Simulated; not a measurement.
Structure: CGeClCl as a chair-type functionalised monolayer, at its r2SCAN minimum. The sheet's in-plane cell has a = 3.371 Å, b = 3.371 Å (γ = 120.0°), and its outermost atoms lie 4.53 Å apart along the normal. C has 1 Cl at 1.81 Å and 3 Ge at 2.03 Å; Ge has 3 C at 2.03 Å and 1 Cl at 2.13 Å; Cl has 1 C at 1.81 Å; Cl has 1 Ge at 2.13 Å.

```xyz
4
Lattice="3.3707 0.0000 0.0000 -1.6854 2.9191 0.0000 0.0000 0.0000 32.7575" Properties=species:S:1:pos:R:3 pbc="T T F"
C     0.0000    1.9461   10.2784
Ge    1.6854    0.9730    9.6839
Cl    0.0000    1.9461   12.0881
Cl    1.6854    0.9730    7.5581
```
The sheet repeats along a and b alone.

3 runs of a plane-wave code on this cell differ in the functional (and in the settings that go with it). Levels are in eV from each run's valence top; v1 is the last filled band, c1 the first empty one.

Run A, mean stress -2.4 N/m (compression positive):
```
point     v5     v3     v1    c1    c2    c3
    Γ  -2.93  -1.08   0.00  1.62  2.55  5.00
    M  -4.20  -3.07  -0.84  2.19  3.89  4.21
    K  -4.64  -2.85  -2.31  4.07  4.41  5.36
```

Run B, mean stress -0.2 N/m (compression positive):
```
point     v5     v3     v1    c1    c2    c3
    Γ  -3.16  -1.36   0.00  2.90  3.87  5.96
    M  -4.47  -3.28  -0.97  3.42  5.39  5.64
    K  -4.94  -3.17  -2.53  5.61  5.95  6.72
```

Run C, mean stress -0.5 N/m (compression positive):
```
point     v5     v3     v1    c1    c2    c3
    Γ  -3.14  -1.34   0.00  2.73  3.77  6.12
    M  -4.45  -3.27  -0.95  3.30  5.20  5.55
    K  -4.92  -3.13  -2.49  5.39  5.81  6.67
```

**Question.** Match the runs to LDA, r2SCANh, HSE06.

**Answer.** A is LDA, B is HSE06, C is r2SCANh. In order of the gap: LDA 1.62, r2SCANh 2.73, HSE06 2.90 eV.

Spin-unpolarised throughout. Whether this structure exists isn't addressed.

The runs are scalar-relativistic, without spin-orbit coupling.

The program warns that its thresholds are loose for a hybrid's stress.

The meshes of the hybrids are coarse, so their gaps aren't converged to the digits shown.

For some runs the program warns that the potential is rough where the density is thin, which bears on empty states near the vacuum.

Timing: 6 timed runs behind this (inputs of 4 atoms) needed 4.4 s to 2.3 min of wall time each (median 33 s), on 4 threads of Arm Neoverse V2. For example: LDA single point, 4.4 s; r2SCAN relaxation, 42 s; HSE06 single point, 83 s; r2SCANh single point, 2.3 min. Launch command: `dft run input.yaml --threads 4 --pin off --max-ram 5529MiB --backend cpu --events-out ev --progress --plain --runs-dir out`. The times give a sense of scale, and aren't a controlled comparison. The hosts were shared, and the program was a development build.
